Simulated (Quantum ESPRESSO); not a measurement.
# Ga2Se2 on 1T-SnSe2, AA stacking: a series in the field along the normal, part 3 of 4

Wanted: a table for Ga2Se2 on 1T-SnSe2, AA stacking against the field along the normal, and what can be fitted to it.

Quantum ESPRESSO 7.5; plane-wave DFT, PBE, GBRV ultrasoft pseudopotentials.

So far. Step 2 (Relaxing cell and ions of the reference):  The last row is no step: it is a fresh SCF in the final cell with a new plane-wave basis, +15 meV from the row before, a sign that the cell is biased by the basis (Pulay stress).

**5. Bands along a path, 0 V/Å**

Bands along a path place the edges.

Contents of m0.bands.in:

```
&control
  prefix = 'm0.bands'
  outdir = './out'
  pseudo_dir = './pseudo'
  calculation = 'bands'
  tefield = .true.
  dipfield = .true.
/
&system
  ibrav = 0
  nat = 7
  ntyp = 3
  ecutwfc = 40
  ecutrho = 200
  occupations = 'smearing'
  smearing = 'fd'
  degauss = 0.002
  edir = 3
  emaxpos = 0.97
  eopreg = 0.04
  eamp = 0.0
  nbnd = 44
/
&electrons
  conv_thr = 1e-07
  mixing_beta = 0.4
  electron_maxstep = 120
  mixing_mode = 'local-TF'
/
ATOMIC_SPECIES
  Se  78.9710  se_pbe_v1.uspp.F.UPF
  Sn  118.7100  sn_pbe_v1.4.uspp.F.UPF
  Ga  69.7230  ga_pbe_v1.4.uspp.F.UPF
CELL_PARAMETERS angstrom
  3.78377693200000 0.00000000000000 0.00000000000000
  -1.89188846600000 3.27684694600000 0.00000000000000
  0.00000000000000 0.00000000000000 26.87959401900000
ATOMIC_POSITIONS crystal
  Se  0.666666666700 0.333333333300 0.268969608400
  Sn  0.000000000000 0.000000000000 0.329042627900
  Se  0.333333333300 0.666666666700 0.389165134100
  Se  0.333333333300 0.666666666700 0.529306431500
  Ga  0.000000000000 0.000000000000 0.573069052200
  Ga  0.000000000000 0.000000000000 0.664111975100
  Se  0.333333333300 0.666666666700 0.707916458900
K_POINTS crystal_b
4
  0.0000000000 0.0000000000 0.0000000000 10
  0.5000000000 0.0000000000 0.0000000000 10
  0.3333333333 0.3333333333 0.0000000000 10
  0.0000000000 0.0000000000 0.0000000000 1
```

On the command line:

```console
$ cp -r out/m0.scf.save out/m0.bands.save
$ cp out/m0.scf.xml out/m0.bands.xml
$ OMP_NUM_THREADS=1 mpirun -n 4 pw.x -nk 4 -in m0.bands.in > m0.bands.out
```

The program printed:

```text
[banner, memory and clock lines left out]
Program PWSCF v.7.5 starts

          URL

     Presently no symmetry can be used with electric field

     Atomic positions and unit cell read from directory:
     ./out/m0.bands.save/

     G-vector sticks info

     bravais-lattice index     =            0
     lattice parameter (alat)  =       7.1503  a.u.
     unit-cell volume          =    2249.0597 (a.u.)^3
     number of atoms/cell      =            7
     number of atomic types    =            3
     number of electrons       =        76.00
     number of Kohn-Sham states=           44
     kinetic-energy cutoff     =      40.0000  Ry
     charge density cutoff     =     200.0000  Ry
     Exchange-correlation=  SLA  PW   PBX  PBC
                           (   1   4   3   4   0   0   0)

     celldm(1)=   7.150302  celldm(2)=   0.000000  celldm(3)=   0.000000
     celldm(4)=   0.000000  celldm(5)=   0.000000  celldm(6)=   0.000000

     crystal axes: (cart. coord. in units of alat)
               a(1) = (   1.000000   0.000000   0.000000 )
               a(2) = (  -0.500000   0.866025   0.000000 )
               a(3) = (   0.000000   0.000000   7.103906 )

     reciprocal axes: (cart. coord. in units 2 pi/alat)
               b(1) = (  1.000000  0.577350 -0.000000 )
               b(2) = (  0.000000  1.154701  0.000000 )
               b(3) = (  0.000000 -0.000000  0.140768 )

     PseudoPot. # 1 for Se read from file:
     ./pseudo/se_pbe_v1.uspp.F.UPF
     Pseudo is Ultrasoft + core correction, Zval =  6.0
     Generated by new atomic code, or converted to UPF format
     Using radial grid of  877 points,  6 beta functions with:
                l(1) =   0
                l(2) =   0
                l(3) =   1
                l(4) =   1
                l(5) =   2
                l(6) =   2
     Q(r) pseudized with  8 coefficients,  rinner =    1.300   1.300   1.300
                                                       1.300   1.300

     PseudoPot. # 2 for Sn read from file:
     ./pseudo/sn_pbe_v1.4.uspp.F.UPF
     Pseudo is Ultrasoft + core correction, Zval = 14.0
     Generated by new atomic code, or converted to UPF format
     Using radial grid of  891 points,  6 beta functions with:
                l(1) =   0
                l(2) =   0
                l(3) =   1
                l(4) =   1
                l(5) =   2
                l(6) =   2
     Q(r) pseudized with  8 coefficients,  rinner =    1.350   1.350   1.350
                                                       1.350   1.350

     PseudoPot. # 3 for Ga read from file:
     ./pseudo/ga_pbe_v1.4.uspp.F.UPF
     Pseudo is Ultrasoft + core correction, Zval = 19.0
     Generated by new atomic code, or converted to UPF format
     Using radial grid of  871 points,  6 beta functions with:
                l(1) =   0
                l(2) =   0
                l(3) =   1
                l(4) =   1
                l(5) =   2
                l(6) =   2
     Q(r) pseudized with  8 coefficients,  rinner =    1.250   1.250   1.250
                                                       1.250   1.250

     atomic species   valence    mass     pseudopotential
     Se                6.00    78.97100     Se( 1.00)
     Sn               14.00   118.71000     Sn( 1.00)
     Ga               19.00    69.72300     Ga( 1.00)

     No symmetry found

   Cartesian axes

     site n.     atom                  positions (alat units)
         1        Se     tau(   1) = (   0.5000000   0.2886751   1.9107347  )
         2        Sn     tau(   2) = (   0.0000000   0.0000000   2.3374878  )
         3        Se     tau(   3) = (  -0.0000000   0.5773503   2.7645924  )
         4        Se     tau(   4) = (  -0.0000000   0.5773503   3.7601429  )
         5        Ga     tau(   5) = (   0.0000000   0.0000000   4.0710284  )
         6        Ga     tau(   6) = (   0.0000000   0.0000000   4.7177888  )
         7        Se     tau(   7) = (  -0.0000000   0.5773503   5.0289717  )

     number of k points=    31  Fermi-Dirac smearing, width (Ry)=  0.0020
                       cart. coord. in units 2pi/alat
        k(    1) = (   0.0000000   0.0000000   0.0000000), wk =   0.0645161
        k(    2) = (   0.0500000   0.0288675   0.0000000), wk =   0.0645161
        k(    3) = (   0.1000000   0.0577350   0.0000000), wk =   0.0645161
        k(    4) = (   0.1500000   0.0866025   0.0000000), wk =   0.0645161
        k(    5) = (   0.2000000   0.1154701   0.0000000), wk =   0.0645161
        k(    6) = (   0.2500000   0.1443376   0.0000000), wk =   0.0645161
        k(    7) = (   0.3000000   0.1732051   0.0000000), wk =   0.0645161
        k(    8) = (   0.3500000   0.2020726   0.0000000), wk =   0.0645161
        k(    9) = (   0.4000000   0.2309401   0.0000000), wk =   0.0645161
        k(   10) = (   0.4500000   0.2598076   0.0000000), wk =   0.0645161
        k(   11) = (   0.5000000   0.2886751   0.0000000), wk =   0.0645161
        k(   12) = (   0.4833333   0.3175426   0.0000000), wk =   0.0645161
        k(   13) = (   0.4666667   0.3464102   0.0000000), wk =   0.0645161
        k(   14) = (   0.4500000   0.3752777   0.0000000), wk =   0.0645161
        k(   15) = (   0.4333333   0.4041452   0.0000000), wk =   0.0645161
        k(   16) = (   0.4166667   0.4330127   0.0000000), wk =   0.0645161
        k(   17) = (   0.4000000   0.4618802   0.0000000), wk =   0.0645161
        k(   18) = (   0.3833333   0.4907477   0.0000000), wk =   0.0645161
        k(   19) = (   0.3666667   0.5196152   0.0000000), wk =   0.0645161
        k(   20) = (   0.3500000   0.5484828   0.0000000), wk =   0.0645161
        k(   21) = (   0.3333333   0.5773503   0.0000000), wk =   0.0645161
        k(   22) = (   0.3000000   0.5196152   0.0000000), wk =   0.0645161
        k(   23) = (   0.2666667   0.4618802   0.0000000), wk =   0.0645161
        k(   24) = (   0.2333333   0.4041452   0.0000000), wk =   0.0645161
        k(   25) = (   0.2000000   0.3464102   0.0000000), wk =   0.0645161
        k(   26) = (   0.1666667   0.2886751   0.0000000), wk =   0.0645161
        k(   27) = (   0.1333333   0.2309401   0.0000000), wk =   0.0645161
        k(   28) = (   0.1000000   0.1732051   0.0000000), wk =   0.0645161
        k(   29) = (   0.0666667   0.1154701   0.0000000), wk =   0.0645161
        k(   30) = (   0.0333333   0.0577350   0.0000000), wk =   0.0645161
        k(   31) = (   0.0000000   0.0000000   0.0000000), wk =   0.0645161

     Dense  grid:   107239 G-vectors     FFT dimensions: (  36,  36, 240)

     Smooth grid:    76771 G-vectors     FFT dimensions: (  30,  30, 216)

     The potential is recalculated from file :
     ./out/m0.bands.save/charge-density

[...]
-93.2320 -93.2318 -93.2285 -93.2283 -93.1959 -93.1806 -20.7403 -20.6789
   -20.6698 -20.6343 -20.6225 -13.8845 -13.8039 -13.7773 -13.6875 -13.6336
   -13.5857 -13.5763 -13.5163 -13.4846 -13.3620 -11.4885 -11.3272 -11.2354
   -11.1321  -6.5618  -6.1141  -5.1339  -3.8734  -2.6308  -2.3757  -2.1143
    -1.9118  -1.7709  -1.0614  -0.7988  -0.3302  -0.2489   1.8294   3.3128
     3.3424   5.0545   5.2391   5.5273

          k = 0.4167 0.4330 0.0000 (  9624 PWs)   bands (ev):

   -93.2320 -93.2319 -93.2285 -93.2283 -93.1959 -93.1807 -20.7360 -20.6832
   -20.6672 -20.6367 -20.6229 -13.8842 -13.8047 -13.7773 -13.6897 -13.6312
   -13.5880 -13.5774 -13.5137 -13.4865 -13.3616 -11.4463 -11.2975 -11.2092
   -11.1196  -6.5699  -6.0901  -5.0999  -3.7885  -2.7514  -2.6134  -2.2129
    -2.1633  -1.8248  -1.0496  -0.8174  -0.4426  -0.2529   1.9959   3.3832
     3.4843   5.0340   5.4269   5.6870

          k = 0.4000 0.4619 0.0000 (  9635 PWs)   bands (ev):

   -93.2320 -93.2319 -93.2285 -93.2283 -93.1959 -93.1806 -20.7311 -20.6881
   -20.6642 -20.6393 -20.6233 -13.8840 -13.8057 -13.7773 -13.6917 -13.6287
   -13.5905 -13.5783 -13.5110 -13.4888 -13.3611 -11.3985 -11.2659 -11.1820
   -11.1091  -6.5824  -6.0672  -5.0661  -3.6867  -2.9058  -2.8254  -2.4170
    -2.3243  -1.8231  -1.0402  -0.8467  -0.5139  -0.2562   2.1143   3.3447
     3.6213   5.0265   5.5151   5.6630

          k = 0.3833 0.4907 0.0000 (  9661 PWs)   bands (ev):

   -93.2321 -93.2320 -93.2285 -93.2284 -93.1960 -93.1807 -20.7258 -20.6935
   -20.6609 -20.6421 -20.6238 -13.8840 -13.8067 -13.7773 -13.6935 -13.6263
   -13.5927 -13.5790 -13.5083 -13.4912 -13.3607 -11.3474 -11.2351 -11.1572
   -11.1025  -6.5989  -6.0486  -5.0371  -3.5702  -3.0598  -2.9985  -2.6198
    -2.4826  -1.7800  -1.0305  -0.8867  -0.5398  -0.2682   2.1821   3.2638
     3.7234   5.0396   5.5015   5.7047

          k = 0.3667 0.5196 0.0000 (  9637 PWs)   bands (ev):

   -93.2320 -93.2320 -93.2285 -93.2284 -93.1959 -93.1806 -20.7204 -20.6990
   -20.6574 -20.6450 -20.6242 -13.8842 -13.8076 -13.7773 -13.6948 -13.6243
   -13.5946 -13.5795 -13.5055 -13.4937 -13.3603 -11.2964 -11.2080 -11.1414
   -11.0994  -6.6170  -6.0367  -5.0169  -3.4434  -3.1854  -3.1259  -2.7735
    -2.6545  -1.7150  -1.0201  -0.9357  -0.5309  -0.2914   2.2097   3.1806
     3.7912   5.0646   5.4860   5.7316

          k = 0.3500 0.5485 0.0000 (  9645 PWs)   bands (ev):

   -93.2320 -93.2320 -93.2285 -93.2284 -93.1959 -93.1806 -20.7150 -20.7045
   -20.6540 -20.6480 -20.6245 -13.8844 -13.8083 -13.7772 -13.6955 -13.6231
   -13.5958 -13.5796 -13.5030 -13.4961 -13.3600 -11.2514 -11.1869 -11.1440
   -11.0952  -6.6323  -6.0318  -5.0074  -3.3224  -3.2633  -3.2052  -2.8673
    -2.8111  -1.6507  -1.0203  -0.9760  -0.5016  -0.3238   2.2142   3.1217
     3.8273   5.0898   5.4836   5.7362

          k = 0.3333 0.5774 0.0000 (  9663 PWs)   bands (ev):

   -93.2320 -93.2320 -93.2285 -93.2285 -93.1959 -93.1806 -20.7098 -20.7098
   -20.6509 -20.6509 -20.6246 -13.8845 -13.8085 -13.7772 -13.6958 -13.6226
   -13.5962 -13.5797 -13.5017 -13.4974 -13.3599 -11.2293 -11.1727 -11.1580
   -11.0922  -6.6389  -6.0312  -5.0056  -3.2999  -3.2513  -3.2296  -2.8970
    -2.8890  -1.6204  -1.0338  -0.9832  -0.4799  -0.3455   2.2125   3.1007
     3.8373   5.1015   5.4860   5.7332

          k = 0.3000 0.5196 0.0000 (  9633 PWs)   bands (ev):

   -93.2320 -93.2320 -93.2285 -93.2284 -93.1959 -93.1806 -20.7189 -20.7003
   -20.6561 -20.6467 -20.6241 -13.8836 -13.8071 -13.7773 -13.6949 -13.6239
   -13.5951 -13.5797 -13.5051 -13.4940 -13.3605 -11.3231 -11.2169 -11.1420
   -11.0911  -6.6006  -6.0197  -4.9922  -3.3731  -3.2103  -3.1728  -2.7881
    -2.6484  -1.7599  -1.0286  -0.8914  -0.5746  -0.2518   2.2358   3.1837
     3.8212   5.0375   5.4427   5.7856

          k = 0.2667 0.4619 0.0000 (  9633 PWs)   bands (ev):

   -93.2320 -93.2320 -93.2284 -93.2284 -93.1959 -93.1806 -20.7249 -20.6924
   -20.6602 -20.6455 -20.6232 -13.8797 -13.8017 -13.7776 -13.6925 -13.6262
   -13.5939 -13.5805 -13.5093 -13.4896 -13.3627 -11.5261 -11.3261 -11.2318
   -11.0779  -6.4666  -5.9519  -4.8981  -3.4588  -3.0421  -2.9075  -2.5052
    -2.2602  -2.0405  -1.1137  -0.7414  -0.5926  -0.1110   2.3166   3.4027
     3.8284   4.8761   5.3284   5.9101

          k = 0.2333 0.4041 0.0000 (  9615 PWs)   bands (ev):

   -93.2319 -93.2319 -93.2284 -93.2283 -93.1959 -93.1807 -20.7272 -20.6866
   -20.6626 -20.6463 -20.6238 -13.8713 -13.7912 -13.7779 -13.6894 -13.6279
   -13.5941 -13.5825 -13.5122 -13.4857 -13.3671 -11.7902 -11.5054 -11.3923
   -11.1152  -6.2395  -5.8088  -4.6725  -3.3708  -2.8477  -2.5102  -2.3156
    -2.1155  -1.8289  -1.2251  -0.8107  -0.3142   0.0104   2.4389   3.6765
     3.8936   4.7340   5.2368   5.9592

          k = 0.2000 0.3464 0.0000 (  9571 PWs)   bands (ev):

   -93.2319 -93.2318 -93.2282 -93.2282 -93.1959 -93.1807 -20.7259 -20.6832
   -20.6631 -20.6477 -20.6272 -13.8580 -13.7777 -13.7746 -13.6864 -13.6285
   -13.5965 -13.5863 -13.5136 -13.4824 -13.3739 -12.0816 -11.7338 -11.5998
   -11.2058  -5.9596  -5.6251  -4.3121  -3.0967  -2.6745  -2.4441  -2.0288
    -1.6702  -1.4881  -1.2847  -0.7319  -0.1373   0.1583   2.5764   3.8770
     3.9850   4.7323   5.2255   5.8456

          k = 0.1667 0.2887 0.0000 (  9575 PWs)   bands (ev):

   -93.2319 -93.2318 -93.2283 -93.2282 -93.1959 -93.1807 -20.7216 -20.6827
   -20.6618 -20.6488 -20.6331 -13.8412 -13.7747 -13.7517 -13.6839 -13.6278
   -13.6007 -13.5917 -13.5133 -13.4797 -13.3836 -12.3691 -11.9824 -11.8282
   -11.3338  -5.6923  -5.4708  -3.8536  -2.6565  -2.5016  -2.3229  -1.5241
    -1.5185  -1.2106  -1.0118  -0.4842  -0.1042   0.3511   2.7151   3.9598
     4.0326   4.8534   5.2406   5.5965

          k = 0.1333 0.2309 0.0000 (  9593 PWs)   bands (ev):

   -93.2320 -93.2319 -93.2283 -93.2283 -93.1958 -93.1806 -20.7157 -20.6849
   -20.6589 -20.6493 -20.6400 -13.8256 -13.7647 -13.7228 -13.6824 -13.6261
   -13.6060 -13.5981 -13.5113 -13.4775 -13.3961 -12.6288 -12.2248 -12.0523
   -11.4765  -5.5101  -5.3880  -3.3816  -2.2003  -2.0477  -1.9959  -1.5187
    -1.0385  -0.7900  -0.7760  -0.1558  -0.0730   0.4962   2.8457   3.9563
     4.0631   4.8574   5.1401   5.3033

          k = 0.1000 0.1732 0.0000 (  9613 PWs)   bands (ev):

   -93.2320 -93.2319 -93.2284 -93.2283 -93.1958 -93.1807 -20.7095 -20.6892
   -20.6550 -20.6506 -20.6454 -13.8168 -13.7437 -13.6893 -13.6819 -13.6239
   -13.6113 -13.6045 -13.5076 -13.4759 -13.4116 -12.8440 -12.4396 -12.2510
   -11.6117  -5.4728  -5.3294  -3.0388  -1.6778  -1.5017  -1.3745  -1.2795
    -0.7144  -0.6219  -0.4203   0.0397   0.1524   0.5684   2.9120   3.7093
     4.2638   4.6578   4.8860   5.0419

          k = 0.0667 0.1155 0.0000 (  9615 PWs)   bands (ev):

   -93.2320 -93.2320 -93.2284 -93.2283 -93.1958 -93.1807 -20.7043 -20.6943
   -20.6541 -20.6508 -20.6467 -13.8140 -13.7161 -13.6822 -13.6548 -13.6216
   -13.6156 -13.6101 -13.5016 -13.4748 -13.4305 -13.0041 -12.6100 -12.4074
   -11.7210  -5.5132  -5.2948  -2.8967  -1.0753  -0.8951  -0.8410  -0.6639
    -0.6362  -0.3141  -0.1551   0.1869   0.3720   0.5793   2.7617   3.3087
     4.1651   4.4851   4.6907   4.9624

          k = 0.0333 0.0577 0.0000 (  9619 PWs)   bands (ev):

   -93.2320 -93.2320 -93.2284 -93.2282 -93.1958 -93.1808 -20.7010 -20.6983
   -20.6570 -20.6477 -20.6466 -13.8136 -13.6925 -13.6828 -13.6269 -13.6197
   -13.6185 -13.6138 -13.4913 -13.4741 -13.4524 -13.1024 -12.7211 -12.5080
   -11.7917  -5.5556  -5.2864  -2.8655  -0.8768  -0.3711  -0.2616  -0.1954
    -0.1347  -0.0774   0.0056   0.3455   0.4728   0.5377   2.3832   2.8593
     3.6839   3.9948   5.0437   5.1151

          k = 0.0000 0.0000 0.0000 (  9565 PWs)   bands (ev):

   -93.2319 -93.2319 -93.2282 -93.2282 -93.1959 -93.1807 -20.6998 -20.6998
   -20.6580 -20.6466 -20.6466 -13.8136 -13.6830 -13.6830 -13.6195 -13.6195
   -13.6151 -13.6151 -13.4748 -13.4739 -13.4739 -13.1356 -12.7600 -12.5427
   -11.8161  -5.5723  -5.2859  -2.8630  -0.8778  -0.0732  -0.0732   0.0500
     0.0500   0.1042   0.1042   0.4578   0.4833   0.4833   2.1453   2.6294
     3.4421   3.7415   5.2001   5.2001

     XML data file, pseudopotentials, collected wavefunctions

                                        0.00s GPU  (     663 calls)
[key lines of the parts left out:]
Dipole field          0.0001 Ry au,
```

Run time: 1.9 min. Hardware: 4 MPI ranks of Arm Neoverse V1, shared host; peak memory 0.58 GiB.

Read from the output:

```
valence top, on the run's zero       : 0.5793 eV
conduction bottom, on the run's zero : 1.240 eV
gap by band count                    : 0.6602 eV
```

Band numbers count within the set of bands kept for display. Electronic bands along the path, in eV, zero at the highest filled level of the SCF mesh; v1 is the highest filled band, c1 the lowest empty one:

```
  point     v4     v3     v2     v1    c1    c2    c3    c4
      Γ  -0.45  -0.10  -0.07  -0.07  1.59  2.07  2.89  3.19
halfway  -1.17  -1.04  -0.16  -0.14  1.81  2.75  2.99  4.11
      M  -1.68  -1.35  -0.85  -0.41  0.68  2.20  2.32  4.03
halfway  -1.60  -1.37  -1.00  -0.81  1.44  2.83  2.93  4.48
      K  -1.59  -1.54  -1.03  -0.90  1.66  2.55  3.28  4.55
halfway  -1.57  -1.04  -0.66  -0.20  2.16  3.41  3.48  4.30
      Γ  -0.45  -0.10  -0.07  -0.07  1.59  2.07  2.89  3.19
```

Along this path the valence top lies between K and Γ and the conduction bottom at M.

**6. SCF with pw.x, 0.05 V/Å**

Contents of m1.scf.in:

```
&control
  prefix = 'm1.scf'
  outdir = './out'
  pseudo_dir = './pseudo'
  calculation = 'scf'
  tprnfor = .true.
  tefield = .true.
  dipfield = .true.
/
&system
  ibrav = 0
  nat = 7
  ntyp = 3
  ecutwfc = 40
  ecutrho = 200
  occupations = 'smearing'
  smearing = 'fd'
  degauss = 0.002
  edir = 3
  emaxpos = 0.97
  eopreg = 0.04
  eamp = 0.00097235
  nbnd = 44
/
&electrons
  conv_thr = 1e-09
  mixing_beta = 0.4
  electron_maxstep = 120
  mixing_mode = 'plain'
  startingpot = 'file'
/
ATOMIC_SPECIES
  Se  78.9710  se_pbe_v1.uspp.F.UPF
  Sn  118.7100  sn_pbe_v1.4.uspp.F.UPF
  Ga  69.7230  ga_pbe_v1.4.uspp.F.UPF
CELL_PARAMETERS angstrom
  3.78377693200000 0.00000000000000 0.00000000000000
  -1.89188846600000 3.27684694600000 0.00000000000000
  0.00000000000000 0.00000000000000 26.87959401900000
ATOMIC_POSITIONS crystal
  Se  0.666666666700 0.333333333300 0.268969608400
  Sn  0.000000000000 0.000000000000 0.329042627900
  Se  0.333333333300 0.666666666700 0.389165134100
  Se  0.333333333300 0.666666666700 0.529306431500
  Ga  0.000000000000 0.000000000000 0.573069052200
  Ga  0.000000000000 0.000000000000 0.664111975100
  Se  0.333333333300 0.666666666700 0.707916458900
K_POINTS automatic
  6 6 1 0 0 0
```

On the command line:

```console
$ cp -r out/m0.scf.save out/m1.scf.save
$ OMP_NUM_THREADS=1 mpirun -n 4 pw.x -nk 2 -in m1.scf.in > m1.scf.out
```

The program printed:

```text
[banner, memory and clock lines left out]
Program PWSCF v.7.5 starts
[...]
number of electrons       =        76.00
     number of Kohn-Sham states=           44
     kinetic-energy cutoff     =      40.0000  Ry
     charge density cutoff     =     200.0000  Ry
[...]
number of k points=    20  Fermi-Dirac smearing, width (Ry)=  0.0020
[...]
Dense  grid:   107239 G-vectors     FFT dimensions: (  36,  36, 240)
[...]
The initial density is read from file :
[...]
negative rho (up, down):  4.388E-04 0.000E+00
[...]
Starting wfcs are   49 randomized atomic wfcs
[...]
negative rho (up, down):  4.390E-04 0.000E+00
[...]
estimated scf accuracy    <       0.00617730 Ry
[...]
negative rho (up, down):  4.387E-04 0.000E+00
[...]
estimated scf accuracy    <       0.05299329 Ry
[...]
negative rho (up, down):  4.387E-04 0.000E+00
[...]
estimated scf accuracy    <       0.00009417 Ry
[...]
negative rho (up, down):  4.388E-04 0.000E+00
[...]
estimated scf accuracy    <       0.00000768 Ry
[...]
negative rho (up, down):  4.390E-04 0.000E+00
[...]
estimated scf accuracy    <       0.00000030 Ry
[...]
negative rho (up, down):  4.391E-04 0.000E+00
[...]
estimated scf accuracy    <       0.00000006 Ry
[...]
negative rho (up, down):  4.392E-04 0.000E+00
[...]
estimated scf accuracy    <       0.00000002 Ry
[...]
negative rho (up, down):  4.392E-04 0.000E+00
[...]
estimated scf accuracy    <          2.2E-09 Ry
[...]
negative rho (up, down):  4.392E-04 0.000E+00
[...]
Computed dipole along edir(3) :
        Dipole                0.0907 Ry au,          0.2305 Debye
        Dipole field          0.0005 Ry au,
        E field amplitude [Ha a.u.]:  9.7235E-04
        Potential amp.        0.0454 Ry
        Total length         48.7633 bohr
[...]
the Fermi energy is     0.9011 ev
!    total energy              =   -1164.57152579 Ry
     estimated scf accuracy    <          3.1E-10 Ry
     smearing contrib. (-TS)   =      -0.00000015 Ry
     internal energy E=F+TS    =   -1164.57152564 Ry
[...]
one-electron contribution =   -4477.31509909 Ry
     hartree contribution      =    2253.69772168 Ry
     xc contribution           =    -258.94440312 Ry
     ewald contribution        =    1317.99038532 Ry
     electric field correction =      -0.00013042 Ry
     convergence has been achieved in   9 iterations
     negative rho (up, down):  4.392E-04 0.000E+00
[...]
Total force =     0.005229     Total SCF correction =     0.000054
[...]
```

Elapsed: 75 s, on 4 MPI ranks; peak memory 0.67 GiB; 5 min of CPU time.

This step gave:

- free energy: -15844.8028 eV
- Fermi energy: 0.9011 eV
- dipole along the normal: 0.04799 e·Å
- valence top, on the run's zero: 0.5840 eV
- conduction bottom, on the run's zero: 1.199 eV
- gap by band count: 0.6147 eV

(Continued in part 4 of 4.)

[Logs are printed without paths, hosts, clocks, repeated set-up lines and the standing remarks that a program may print on its own settings, such as how far it seeks lower states.]

[Hosts, paths, dates, database ids (printed as entryN), source tags and the programs' standing remarks are cut or masked in the printed files.]

[Maps of the electrostatic potential energy from the unnamed code leave out the sawtooth potential of an applied field or a dipole correction, so their vacuum need not be flat; planar profiles and work functions include it.]
